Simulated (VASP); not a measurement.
# RbCl in VASP 6.6.1, single-point calculation

INCAR

```
ENCUT = 520
LMAXMIX = 4
SIGMA = 0.01
LREAL = .FALSE.
NSW = 0
LWAVE = .FALSE.
NBANDS = 15
ISIF = 2
EDIFF = 1E-7
IBRION = -1
GGA = CA
NELM = 120
PREC = Accurate
ISMEAR = 0
LCHARG = .FALSE.
LASPH = .TRUE.
```

KPOINTS

```
KPOINTS created by Atomic Simulation Environment
0
Gamma
6 6 6
0 0 0
```

POSCAR

```
Rb Cl
 1.0000000000000000
     0.0000000000000000    3.3058128383003114    3.3058128383003114
     3.3058128383003114    0.0000000000000000    3.3058128383003114
     3.3058128383003114    3.3058128383003114    0.0000000000000000
 Rb  Cl
   1   1
Cartesian
 -0.0000000000000000 -0.0000000000000000  0.0000000000000000
  3.3058128383003109  3.3058128383003109  3.3058128383003109
```

The recommended LDA PAW datasets give the neutral cell 16 valence electrons.

Command

```
mpirun -np 1 vasp_std
```

OSZICAR

```
N       E                     dE             d eps       ncg     rms          rms(c)
DAV:   1     0.771263047442E+02    0.77126E+02   -0.68981E+03   480   0.931E+02
DAV:   2    -0.194474598508E+01   -0.79071E+02   -0.72068E+02   712   0.166E+02
DAV:   3    -0.745424811405E+01   -0.55095E+01   -0.54738E+01   627   0.438E+01
DAV:   4    -0.759286044734E+01   -0.13861E+00   -0.13858E+00   731   0.706E+00
DAV:   5    -0.759426834855E+01   -0.14079E-02   -0.14079E-02   649   0.711E-01    0.309E+00
DAV:   6    -0.726057060882E+01    0.33370E+00   -0.44685E-01   578   0.331E+00    0.233E+00
DAV:   7    -0.722524614806E+01    0.35324E-01   -0.75155E-02   648   0.152E+00    0.133E+00
DAV:   8    -0.722390622116E+01    0.13399E-02   -0.10173E-02   657   0.588E-01    0.161E-01
DAV:   9    -0.722408552583E+01   -0.17930E-03   -0.89807E-04   641   0.149E-01    0.799E-02
DAV:  10    -0.722418091940E+01   -0.95394E-04   -0.12638E-04   508   0.712E-02    0.671E-03
DAV:  11    -0.722418447347E+01   -0.35541E-05   -0.51008E-06   578   0.153E-02    0.571E-03
DAV:  12    -0.722418520579E+01   -0.73232E-06   -0.22923E-06   536   0.830E-03    0.306E-03
DAV:  13    -0.722418517144E+01    0.34350E-07   -0.15658E-07   602   0.207E-03
   1 F= -.72241852E+01 E0= -.72241852E+01  d E =-.385699E-55
```

From OUTCAR

```
k-points           NKPTS =     16   k-points in BZ     NKDIM =     16   number of bands    NBANDS=     15

   NELECT =      16.0000    total number of electrons

   dimension x,y,z NGX =    36 NGY =   36 NGZ =   36
   dimension x,y,z NGXF=    72 NGYF=   72 NGZF=   72

  energy-cutoff  :      520.00
  volume of cell :       72.25
      direct lattice vectors                 reciprocal lattice vectors
     0.000000000  3.305812838  3.305812838    -0.151248732  0.151248732  0.151248732
     3.305812838  0.000000000  3.305812838     0.151248732 -0.151248732  0.151248732
     3.305812838  3.305812838  0.000000000     0.151248732  0.151248732 -0.151248732

 k-points in reciprocal lattice and weights: KPOINTS created by Atomic Simulation Env
   0.00000000  0.00000000  0.00000000       0.005
   0.16666667  0.00000000  0.00000000       0.037
   0.33333333  0.00000000  0.00000000       0.037
   0.50000000  0.00000000  0.00000000       0.019
   0.16666667  0.16666667  0.00000000       0.028
   0.33333333  0.16666667  0.00000000       0.111
   0.50000000  0.16666667  0.00000000       0.111
  -0.33333333  0.16666667  0.00000000       0.111
   ...

 E-fermi :  -2.0879

 k-point     1 :       0.0000    0.0000    0.0000
  band No.  band energies     occupation
      1     -26.0103      2.00000
      2     -14.0857      2.00000
      3     -10.1242      2.00000
      4     -10.1242      2.00000
      5     -10.1242      2.00000
      6      -2.1966      2.00000
      7      -2.1966      2.00000
      8      -2.1966      2.00000
      9       2.3193      0.00000
     10       5.5062      0.00000
     11       5.5062      0.00000
     12       5.5062      0.00000
     13       6.5387      0.00000
     14       6.5387      0.00000
     15       9.3480      0.00000

 k-point     2 :       0.1667    0.0000    0.0000
  band No.  band energies     occupation
      1     -26.0064      2.00000
      2     -14.1013      2.00000
      3     -10.1276      2.00000
      4     -10.1276      2.00000
      5     -10.1186      2.00000
      6      -2.4732      2.00000
      7      -2.2887      2.00000
      8      -2.2887      2.00000
      9       2.9528      0.00000
     10       5.3009      0.00000
     11       5.8510      0.00000
     12       5.8510      0.00000
     13       6.9410      0.00000
     14       6.9410      0.00000
     15      10.4424      0.00000

 k-point     3 :       0.3333    0.0000    0.0000
  band No.  band energies     occupation
      1     -25.9984      2.00000
      2     -14.1321      2.00000
      3     -10.1344      2.00000
      4     -10.1344      2.00000
      5     -10.1079      2.00000
      6      -2.9194      2.00000
      7      -2.4622      2.00000
      8      -2.4622      2.00000
      9       4.2960      0.00000
     10       5.2530      0.00000
     11       6.8018      0.00000
     12       6.8018      0.00000
     13       7.9511      0.00000
     14       7.9511      0.00000
     15      10.3012      0.00000

 ...

  Total       -0.7959944     -0.7959944     -0.7959944      0.0000000      0.0000000      0.0000000
  in kB      -17.6504520    -17.6504520    -17.6504520      0.0000000      0.0000000      0.0000000
  external PRESSURE =     -17.6504520 kB  Pullay stress =       0.0000000 kB

 POSITION                                       TOTAL-FORCE (eV/Angst)
 -----------------------------------------------------------------------------------
      0.00000      0.00000      0.00000         0.000000      0.000000      0.000000
      3.30581      3.30581      3.30581         0.000000     -0.000000     -0.000000
 -----------------------------------------------------------------------------------
    total drift:                                0.000000      0.000000      0.000000

  FREE ENERGIE OF THE ION-ELECTRON SYSTEM (eV)
  ---------------------------------------------------
  free  energy   TOTEN  =        -7.2241851714 eV

  energy  without entropy=       -7.2241851714  energy(sigma->0) =       -7.22418517
```

It converged. Results: gap between bands v and c on the k mesh 4.52 eV; least direct gap on the k mesh 4.52 eV; pressure -1.8 GPa. Band v is the last that the valence electrons fill when counted band by band, and c is the next.

On sound settings LDA gives a gap of 4.52 eV on its mesh and a pressure of -1.8 GPa for the intended cell.

The run took about 16 s on one core of a shared host (Intel Xeon Platinum 8488C) and held 0.17 GiB at most.
